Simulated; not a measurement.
## How much does Pd in Cu(100), 2x2 scatter?

Aim: the resistance that Pd in Cu(100), 2x2 adds to the host.

Method: plane-wave DFT, PBE, PAW files; ballistic transport by layer matching (Landauer), zero bias; PAW set soft_1, in the first sound run; inputs show where later runs differ.

## (1) Starting point

The cell holds 56 atoms: 55 Cu and 1 Pd. Its edges and angles: a = 5.112 Å, b = 5.112 Å, c = 25.305 Å, α = 90.0°, β = 90.0°, γ = 90.0°. It derives from Cu. Regions: lead, 32 atoms (32 Cu); scattering region, 24 atoms (23 Cu and 1 Pd). The structure is stacked along c, and the current runs across the ab planes.

## (2) Transmission at ideal sites

The defect sits in one plane of the supercell, all atoms on ideal sites; the layers about the cell's end are the lead. The mesh across the current, 10×10, is finer than the density's, because channels open and close sharply across the zone. Energies from -0.1 to 0.1 eV in steps of 0.05 eV are too few for the program's thermal sum, so it prints no conductance; for a metal the transmission near the Fermi level serves, at a fraction of the cost.

input.yaml

```yaml
crystal:
  lattice:
    - [5.1123254594, 0.0, 0.0]
    - [0.0, 5.1123254594, 0.0]
    - [0.0, 0.0, 25.30472]
  atoms:
    - { symbol: Cu, position: [0.0, 0.0, 0.0357142857] }
    - { symbol: Cu, position: [0.0, 0.5, 0.0357142857] }
    - { symbol: Cu, position: [0.5, 0.0, 0.0357142857] }
    - { symbol: Cu, position: [0.5, 0.5, 0.0357142857] }
    - { symbol: Cu, position: [0.25, 0.25, 0.1071428571] }
    - { symbol: Cu, position: [0.25, 0.75, 0.1071428571] }
    - { symbol: Cu, position: [0.75, 0.25, 0.1071428571] }
    - { symbol: Cu, position: [0.75, 0.75, 0.1071428571] }
    - { symbol: Cu, position: [0.0, 0.0, 0.1785714286] }
    - { symbol: Cu, position: [0.0, 0.5, 0.1785714286] }
    - { symbol: Cu, position: [0.5, 0.0, 0.1785714286] }
    - { symbol: Cu, position: [0.5, 0.5, 0.1785714286] }
    - { symbol: Cu, position: [0.25, 0.25, 0.25] }
    - { symbol: Cu, position: [0.25, 0.75, 0.25] }
    - { symbol: Cu, position: [0.75, 0.25, 0.25] }
    - { symbol: Cu, position: [0.75, 0.75, 0.25] }
    - { symbol: Cu, position: [0.0, 0.0, 0.3214285714] }
    - { symbol: Cu, position: [0.0, 0.5, 0.3214285714] }
    - { symbol: Cu, position: [0.5, 0.0, 0.3214285714] }
    - { symbol: Cu, position: [0.5, 0.5, 0.3214285714] }
    - { symbol: Cu, position: [0.25, 0.25, 0.3928571429] }
    - { symbol: Cu, position: [0.25, 0.75, 0.3928571429] }
    - { symbol: Cu, position: [0.75, 0.25, 0.3928571429] }
    - { symbol: Cu, position: [0.75, 0.75, 0.3928571429] }
    - { symbol: Cu, position: [0.0, 0.0, 0.4642857143] }
    - { symbol: Cu, position: [0.0, 0.5, 0.4642857143] }
    - { symbol: Cu, position: [0.5, 0.0, 0.4642857143] }
    - { symbol: Cu, position: [0.5, 0.5, 0.4642857143] }
    - { symbol: Pd, position: [0.25, 0.25, 0.5357142857] }
    - { symbol: Cu, position: [0.25, 0.75, 0.5357142857] }
    - { symbol: Cu, position: [0.75, 0.25, 0.5357142857] }
    - { symbol: Cu, position: [0.75, 0.75, 0.5357142857] }
    - { symbol: Cu, position: [0.0, 0.0, 0.6071428571] }
    - { symbol: Cu, position: [0.0, 0.5, 0.6071428571] }
    - { symbol: Cu, position: [0.5, 0.0, 0.6071428571] }
    - { symbol: Cu, position: [0.5, 0.5, 0.6071428571] }
    - { symbol: Cu, position: [0.25, 0.25, 0.6785714286] }
    - { symbol: Cu, position: [0.25, 0.75, 0.6785714286] }
    - { symbol: Cu, position: [0.75, 0.25, 0.6785714286] }
    - { symbol: Cu, position: [0.75, 0.75, 0.6785714286] }
    - { symbol: Cu, position: [0.0, 0.0, 0.75] }
    - { symbol: Cu, position: [0.0, 0.5, 0.75] }
    - { symbol: Cu, position: [0.5, 0.0, 0.75] }
    - { symbol: Cu, position: [0.5, 0.5, 0.75] }
    - { symbol: Cu, position: [0.25, 0.25, 0.8214285714] }
    - { symbol: Cu, position: [0.25, 0.75, 0.8214285714] }
    - { symbol: Cu, position: [0.75, 0.25, 0.8214285714] }
    - { symbol: Cu, position: [0.75, 0.75, 0.8214285714] }
    - { symbol: Cu, position: [0.0, 0.0, 0.8928571429] }
    - { symbol: Cu, position: [0.0, 0.5, 0.8928571429] }
    - { symbol: Cu, position: [0.5, 0.0, 0.8928571429] }
    - { symbol: Cu, position: [0.5, 0.5, 0.8928571429] }
    - { symbol: Cu, position: [0.25, 0.25, 0.9642857143] }
    - { symbol: Cu, position: [0.25, 0.75, 0.9642857143] }
    - { symbol: Cu, position: [0.75, 0.25, 0.9642857143] }
    - { symbol: Cu, position: [0.75, 0.75, 0.9642857143] }
kpoints:
  mp_grid: { grid: [4, 4, 1] }
hamiltonian:
  xc: pbe
  pseudopotentials: { kind: paw, paw: { folder: soft_1 } }
scf:
  occupations: { method: fermi_dirac, width: 0.1 }
output:
  transmission: { leads: [[0, 4]], kmesh: [10, 10], e_range: [-0.1, 0.1], de: 0.05 }
  write_potential: true
  write_density: true
  volumetric_format: npy
  elf: true
```

The run is started by

```console
$ dft run input.yaml --threads 4 --pin off --max-ram 15360MiB --backend cpu --events-out ev --progress --plain --runs-dir out
```

Numbers of over 12 decimals in the logs are rounded to 6 here.

The log of the run:

```text
Engine: dft, aarch64-unknown-linux-gnu
Pseudopotentials: kind: paw
Pseudopotential: Cu, paw, valence charge 19, recommended cutoff 420 eV (normal), soft_1/Cu.paw
Pseudopotential: Pd, paw, valence charge 18, recommended cutoff 420 eV (normal), soft_1/Pd.paw
Functional definition: PBE
  parameter kappa = 0.804
  parameter beta = 0.066725
  exchange = pbe_x(kappa = kappa, mu = beta*pi^2/3)
  correlation = pbe_c(beta = beta)
Crystal: 56 atoms, lattice volume = 661.361 Å³
Basis set: ecut = 420 eV, 12885 PW (Γ)
Bands: 638, of which v1, the nominal top of the filled ones, is band 532 counted from 1 (531 counted from 0)
Symmetry: 16 space group operations
Space group: P4/mmm (ITA 123), of the structure as read, at distance tolerance 8.7e-5 Å
k-points: 6 of 16
Non-local potential: Cu, projectors of the file, l = 0: 3, l = 1: 2, l = 2: 3, l = 3: 1
Non-local potential: Pd, projectors of the file, l = 0: 2, l = 1: 2, l = 2: 2, l = 3: 1
PAW form: soft (Blöchl's): semilocal exchange-correlation on the pseudo side does not see the compensation charge
PAW one-centre angular grid: Cu, 590 points (default); XC on 64 Gauss nodes
PAW one-centre angular grid: Pd, 590 points (default); XC on 64 Gauss nodes
Initial density: superposition of atomic densities (chi_scale 0.1, normalization cell, long waves 46 % of neutral atoms (reshape's long-wave potential 1.46 eV rms, cloud 2.71 Å wide))
Initial wavefunctions: pseudopotential atomic-orbital guess
Functional: x = pbe(κ = 0.804, μ = 0.219515), c = pbe(β = 0.066725)
SCF iter   1: F=—  HF=-371434.801522 eV  |F-HF|=—  |Δ(HF+E_count)|=         —  Δρ=3.08e-1  dr2=2.78e3  ethr=3.10e-3  ⟨swp⟩=4.5  Hψ=11301  notcnv=0  defer=21
preconditioner: auto → Kerker (q_TF=auto, 2.953 Å⁻¹)  [metal: Δε(μ)=0.064 eV  Ē_g=9.303 eV  σ=0.100 eV  W_gap=0.16  n_scr=306 (ndim 8)  ℏωp=35.8 eV  f_vac=0.000  D(μ)=32.31/eV (n_scr^D=306)]
SCF iter   2: F=—  HF=-371372.394003 eV  |F-HF|=—  |Δ(HF+E_count)|=    6.24e1  Δρ=1.03e-1  dr2=6.85e2  ethr=3.10e-3  ⟨swp⟩=2.2  Hψ=7458  notcnv=0  defer=452
SCF iter   3: F=—  HF=-371362.090641 eV  |F-HF|=—  |Δ(HF+E_count)|=    1.03e1  Δρ=5.17e-2  dr2=1.67e2  ethr=3.10e-3  ⟨swp⟩=2.2  Hψ=4522  notcnv=0  defer=458
SCF iter   4: F=—  HF=-371358.947445 eV  |F-HF|=—  |Δ(HF+E_count)|=    3.14e0  Δρ=2.56e-2  dr2=1.13e2  ethr=3.10e-3  ⟨swp⟩=2.0  Hψ=6420  notcnv=0  defer=458
SCF iter   5: F=—  HF=-371358.880761 eV  |F-HF|=—  |Δ(HF+E_count)|=   6.67e-2  Δρ=1.27e-2  dr2=4.57e1  ethr=3.10e-3  ⟨swp⟩=2.0  Hψ=4156  notcnv=0  defer=458
SCF iter   6: F=—  HF=-371358.068487 eV  |F-HF|=—  |Δ(HF+E_count)|=   8.12e-1  Δρ=8.18e-3  dr2=6.41e0  ethr=3.10e-3  ⟨swp⟩=2.2  Hψ=3794  notcnv=0  defer=458
SCF iter   7: F=—  HF=-371358.112061 eV  |F-HF|=—  |Δ(HF+E_count)|=   4.36e-2  Δρ=7.94e-3  dr2=1.10e0  ethr=6.03e-4  ⟨swp⟩=2.0  Hψ=4281  notcnv=0  defer=462
SCF iter   8: F=—  HF=-371358.084136 eV  |F-HF|=—  |Δ(HF+E_count)|=   2.79e-2  Δρ=1.82e-3  dr2=1.98e-1  ethr=1.03e-4  ⟨swp⟩=2.0  Hψ=4335  notcnv=0  defer=462
SCF iter   9: F=—  HF=-371358.079784 eV  |F-HF|=—  |Δ(HF+E_count)|=   4.35e-3  Δρ=6.05e-4  dr2=1.29e-2  ethr=1.86e-5  ⟨swp⟩=1.0  Hψ=3882  notcnv=0  defer=462
SCF iter  10: F=—  HF=-371358.080208 eV  |F-HF|=—  |Δ(HF+E_count)|=   4.24e-4  Δρ=3.75e-4  dr2=2.27e-3  ethr=1.21e-6  ⟨swp⟩=1.8  Hψ=3952  notcnv=0  defer=462
SCF iter  11: F=—  HF=-371358.080014 eV  |F-HF|=—  |Δ(HF+E_count)|=   1.94e-4  Δρ=2.02e-4  dr2=9.38e-4  ethr=2.14e-7  ⟨swp⟩=2.0  Hψ=5056  notcnv=0  defer=462
SCF iter  12: F=—  HF=-371358.080004 eV  |F-HF|=—  |Δ(HF+E_count)|=   9.28e-6  Δρ=6.25e-5  dr2=1.15e-4  ethr=8.82e-8  ⟨swp⟩=2.0  Hψ=4350  notcnv=0  defer=462
SCF iter  13: F=—  HF=-371358.079939 eV  |F-HF|=—  |Δ(HF+E_count)|=   6.49e-5  Δρ=4.05e-5  dr2=1.84e-5  ethr=1.08e-8  ⟨swp⟩=2.0  Hψ=6536  notcnv=0  defer=462
SCF iter  14: F=—  HF=-371358.080158 eV  |F-HF|=—  |Δ(HF+E_count)|=   2.18e-4  Δρ=1.54e-5  dr2=1.49e-6  ethr=1.73e-9  ⟨swp⟩=2.0  Hψ=6383  notcnv=0  defer=462
SCF iter  15: F=—  HF=-371358.080158 eV  |F-HF|=—  |Δ(HF+E_count)|=   4.90e-7  Δρ=1.03e-5  dr2=2.38e-6  ethr=1.40e-10  ⟨swp⟩=2.0  Hψ=5203  notcnv=0  defer=462
SCF iter  16: F=—  HF=-371358.080158 eV  |F-HF|=—  |Δ(HF+E_count)|=   4.14e-8  Δρ=8.68e-6  dr2=8.54e-7  ethr=1.40e-10  ⟨swp⟩=2.0  Hψ=5031  notcnv=0  defer=462
SCF iter  17: F=-371358.080158 eV  HF=-371358.080158 eV  |F-HF|=6.93e-8  |Δ(HF+E_count)|=   3.78e-8  Δρ=2.93e-6  dr2=6.99e-8  ethr=9.41e-12  ⟨swp⟩=6.8  Hψ=17120  notcnv=0
SCF 1 converged in 17 iterations: F = -371358.080158 eV  dr2 = 6.99e-8
  greatest PAW one-centre occupation: 1.000 electrons in one spin orbital (limit 2), on the Cu atom at site 35 (counted from 0), in its partial waves of l = 0
transmission: 87 of 840 steps passed
transmission: 171 of 840 steps passed
[...]
transmission: 840 of 840 steps passed
SCF converged after 17 iterations
Free energy (F): -371358.080158 eV
Harris-Foulkes:  -371358.080158 eV  (|F-HF|=6.93e-8)
Internal energy: -371357.425746 eV  (E = F + TS)
E sigma→0 (E₀):  -371357.752952 eV
Entropy (-TS):   -0.654412 eV (-11.686 meV/atom)
Fermi energy:    16.582382 eV
--- Per-component energies (eV) ---
  E_band       = -20224.066611
  E_kinetic    = 14851.539701
  E_local      = -249280.707726  (includes V_loc(G=0)·N_el)
  E_nonlocal   = 49308.432977
  E_hartree    = 105584.154502
  E_xc         = -3937.261877
  E_vxc        = -5080.644224  (∫ρ·V_xc dr)
  E_paw        = -103628.996479  (= ΣΔE_a)
  E_vpaw       = -41191.025461  (= ΣTr[D̂ρ^β])
  E_aug_tail   = 0.056809  (compensation charges beyond the density's cutoff)
  E_ewald      = -184254.643651
  E_smearing   = -0.654412  (= −TS)
  E_closure    = -0.000000  (closes the sum)
  Σ components = -371358.080158   (vs F -371358.080158, Δ=0.00e0)
--- Band table (eV; the first three rows and the last of 6) ---
  k-point 0: bands = [... 528 lower, 16.0725, 16.0942, 16.0954, 16.2035, 16.2088, 16.2088, 16.2105, 16.2203, ... 102 higher]
  k-point 1: bands = [... 528 lower, 16.4211, 16.4804, 16.5325, 16.5509, 16.5761, 16.6832, 16.7183, 16.7554, ... 102 higher]
  k-point 2: bands = [... 528 lower, 16.9915, 17.0079, 17.0133, 17.0201, 17.0236, 17.0507, 17.0593, 17.0621, ... 102 higher]
  k-point 5: bands = [... 528 lower, 15.8604, 15.9093, 15.9093, 15.9143, 16.7963, 16.8103, 16.8103, 16.8329, ... 102 higher]
--- Transmission ---
  basis      : 225 plane waves across, 40 finite elements along
  points     : 21, standing for a mesh of 10 x 10
  energies   : 5 from -0.100000 to 0.100000 eV about the Fermi level, 0.050000 eV apart; the leads are filled to 0.000000 eV, and channels, transmission and decay are at 0.000000 eV
  crystal 0  : Cu4, at the sites [0, 4], period 1.8075 Å, over 23.50 Å; its Hamiltonian steps by up to 2.1 meV
    offset         : up to 0.0000 Å between an atom of the period and one for which it stands
    channels       : 3.650000e0 a spin
    conductance    : none, the energies end too early or step too widely for 300 K: set another output.transmission.e_range or a lower de, or, where they end at an eighth of basis.ecutwfc, a higher one
  junction   : crystal 0 to crystal 0, 1.11 to 24.61 Å
    transmission   : 3.427304e0 a spin
    conductance    : none, the energies end too early or step too widely for 300 K: set another output.transmission.e_range or a lower de, or, where they end at an eighth of basis.ecutwfc, a higher one
```

The job ended after 4.4 min (4 threads of Arm Neoverse V2, shared host; peak memory 7.4 GiB).

In the SCF lines HF is the Harris–Foulkes energy and dr2 the Hartree energy of the density residual, in eV; the loop may stop once dr2 is under the threshold and the program's other checks hold. Hψ counts applications of the Hamiltonian.

This run has no spin polarisation although its electron count is odd.

This step gave:

| Item | Value |
| --- | --- |
| free energy | -371358.0802 eV |
| energy at zero smearing | -371357.7530 eV |
| Fermi energy | 16.58 eV |
| cell area | 26.14 Å² |
| transmission per spin nearest the Fermi level | 3.427 |
| open channels per spin nearest the Fermi level | 3.65 |
| step of the lead's potential | 2.1 meV |

Per spin. Table of transmission, zone mean by energy, zero at the Fermi level:

| energy (eV) | transmission, zone mean |
| --- | --- |
| -0.1000 | 3.38 |
| -0.0500 | 3.39 |
| 0.0000 | 3.43 |
| 0.0500 | 3.44 |
| 0.1000 | 3.46 |

Per spin. The open channels, zone mean, lead by energy, zero at the Fermi level:

| energy (eV) | open channels, zone mean, lead |
| --- | --- |
| -0.1000 | 3.57 |
| -0.0500 | 3.57 |
| 0.0000 | 3.65 |
| 0.0500 | 3.65 |
| 0.1000 | 3.65 |

Transmission over k1 and k2. At 0.0000 eV from the Fermi level.

Values, 10 rows by 10 columns:
```
3.74 3.76 3.82 3.88 3.80 2.60 3.80 3.88 3.82 3.76
3.80 3.82 3.86 3.91 3.84 2.80 3.84 3.91 3.86 3.82
3.87 3.88 3.91 3.95 2.97 1.98 2.97 3.95 3.91 3.88
3.78 3.80 3.84 2.97 2.97 1.97 2.97 2.97 3.84 3.80
1.97 2.60 2.80 1.98 1.97 0.99 1.97 1.98 2.80 2.60
3.78 3.80 3.84 2.97 2.97 1.97 2.97 2.97 3.84 3.80
3.87 3.88 3.91 3.95 2.97 1.98 2.97 3.95 3.91 3.88
3.80 3.82 3.86 3.91 3.84 2.80 3.84 3.91 3.86 3.82
3.74 3.76 3.82 3.88 3.80 2.60 3.80 3.88 3.82 3.76
3.71 3.74 3.80 3.87 3.78 1.97 3.78 3.87 3.80 3.74
```
Columns: k1 (b1) from -0.5 to 0.4; rows upwards: k2 (b2) from -0.5 to 0.4.

Open channels over k1 and k2. At 0.0000 eV from the Fermi level.

Ten even steps from '0' (1.00) to '9' (4.00):
```
9999999999
9999999999
9999636999
9996636699
3993303399
9996636699
9999636999
9999999999
9999999999
9999939999
```
Columns: k1 (b1) from -0.5 to 0.4; rows upwards: k2 (b2) from -0.5 to 0.4.

Valence density in the ca plane at fractional y = 0.250, with atoms of Cu and Pd within 0.2 Å of it. It is the smooth field of the valence electrons, not physical close to the nuclei.

Ten steps, logarithmic in the rise over the least value, from '0' (0 e/Å³) to '9' (42 e/Å³), each cell a mean:
```
00000100000000010000000011000000001100000000
00024420000002442000000244200000024420000002
00148951000015895100001588510000158851000014
00159961000015996100001599610000159961000015
00036741000003663100000366410000036631000013
00012210000001221000000122100000012210000001
00000000000000000000000000000000000000000000
00000100000000010000000111100000001100000000
00024420000002442000001355310000024420000002
00148951000015895100002577520000158851000014
00159961000015996100002577620000159961000015
00036741000003663100001466410000036631000013
00012210000001221000000233200000012210000001
00000000000000000000000001000000000000000000
```
Columns run along c (16.0 Å, from fractional 0.18 to 0.82 of the cell), rows up along a (5.1 Å). Atoms in or near the plane, at fractional coordinates: Cu at (0.25, 0.25), Cu at (0.25, 0.75), Cu at (0.39, 0.25), Cu at (0.39, 0.75), Pd at (0.54, 0.25), Cu at (0.54, 0.75), Cu at (0.68, 0.25), Cu at (0.68, 0.75).

ELF in the ca plane at fractional y = 0.250, with atoms of Cu and Pd within 0.2 Å of it. It is the smooth field of the valence electrons, not physical close to the nuclei.

Values, 8 rows by 16 columns, each cell a mean:
```
0.24 0.18 0.21 0.24 0.24 0.17 0.24 0.23 0.20 0.18 0.24 0.24 0.18 0.22 0.23 0.23
0.21 0.31 0.21 0.24 0.18 0.36 0.18 0.22 0.22 0.30 0.21 0.20 0.34 0.18 0.24 0.18
0.22 0.23 0.19 0.24 0.19 0.25 0.19 0.23 0.19 0.23 0.22 0.21 0.25 0.18 0.24 0.18
0.25 0.21 0.24 0.23 0.26 0.20 0.25 0.23 0.23 0.21 0.24 0.25 0.20 0.25 0.23 0.25
0.24 0.18 0.21 0.24 0.24 0.17 0.23 0.23 0.29 0.31 0.24 0.24 0.18 0.22 0.23 0.23
0.22 0.31 0.21 0.24 0.18 0.36 0.18 0.22 0.35 0.35 0.23 0.20 0.34 0.18 0.24 0.18
0.22 0.23 0.19 0.24 0.19 0.25 0.19 0.23 0.35 0.37 0.23 0.21 0.25 0.18 0.24 0.18
0.25 0.21 0.24 0.23 0.26 0.20 0.25 0.23 0.26 0.27 0.24 0.25 0.20 0.25 0.23 0.25
```
Columns run along c (16.0 Å, from fractional 0.18 to 0.82 of the cell), rows up along a (5.1 Å). Atoms in or near the plane, at fractional coordinates: Cu at (0.25, 0.25), Cu at (0.25, 0.75), Cu at (0.39, 0.25), Cu at (0.39, 0.75), Pd at (0.54, 0.25), Cu at (0.54, 0.75), Cu at (0.68, 0.25), Cu at (0.68, 0.75).

Electrostatic potential energy in the ca plane at fractional y = 0.250, with atoms of Cu and Pd within 0.2 Å of it. With pseudopotentials it is smooth inside the atoms' cores, unlike the true potential.

Values in eV, 8 rows by 16 columns, each cell a mean:
```
 17   5  11  17  15   2  16  17  10   6  17  17   3  13  17  14
 17 -34 -15  19   5 -44   7  18 -18 -31  17  15 -39  -7  19  -1
 17 -24  -8  18   8 -33  10  18 -10 -22  17  16 -29  -1  18   4
 17  13  15  16  17  11  17  16  14  13  17  17  12  16  16  16
 17   5  11  17  15   2  16  17   7   2  17  17   3  13  17  14
 17 -34 -15  19   5 -44   7  18 -20 -33  16  15 -39  -7  19  -1
 17 -24  -8  18   8 -33  10  18 -14 -25  16  16 -29  -1  18   4
 17  13  15  16  17  11  17  16  13  10  17  17  12  16  16  16
```
Columns run along c (16.0 Å, from fractional 0.18 to 0.82 of the cell; values clipped at the 3rd and 97th percentile), rows up along a (5.1 Å). Atoms in or near the plane, at fractional coordinates: Cu at (0.25, 0.25), Cu at (0.25, 0.75), Cu at (0.39, 0.25), Cu at (0.39, 0.75), Pd at (0.54, 0.25), Cu at (0.54, 0.75), Cu at (0.68, 0.25), Cu at (0.68, 0.75).

Over the solved energies the transmission per spin lies between 3.38 and 3.46, out of 3.62 channels of the lead on average (up to 3.65).

## (3) Resistance at ideal sites

This step: plane-wave DFT, PBE, PAW files; ballistic transport by layer matching (Landauer), zero bias; area resistance of the defect plane and resistivity an atomic per cent; PAW set soft_1.

Numbers from this step:

```
area resistance                                                                                 : 0.05478 fΩ m²
T over the leads' mean channel count                                                            : 0.9444
resistivity per at.% scaled from this dense plane, with the factor 3/4 for isotropic scattering : 0.9092 µΩ cm
```

Averaged over the energies near the Fermi level, 94.4 % of the channels pass, which makes 0.0548 fΩ m².

By hand, with T and the leads' channels N averaged over the energies near the Fermi level: RA = A (h/2e²)(1/T − 1/N) = 26.14×10⁻²⁰ m² × 12 906 Ω × (1/3.422 − 1/3.623) = 0.0548 fΩ m². Per atomic per cent: RA × A / V_atom × 0.01 × 3/4 = 0.909 µΩ cm, with the host's V_atom = 11.81 Å³.

(Continued in part 2 of 3.)

[Logs are printed without paths, hosts, clocks, repeated set-up lines and the standing remarks that a program may print on its own settings, such as how far it seeks lower states.]

[Hosts, paths, dates, database ids (printed as entryN), source tags and the programs' standing remarks are cut or masked in the printed files.]
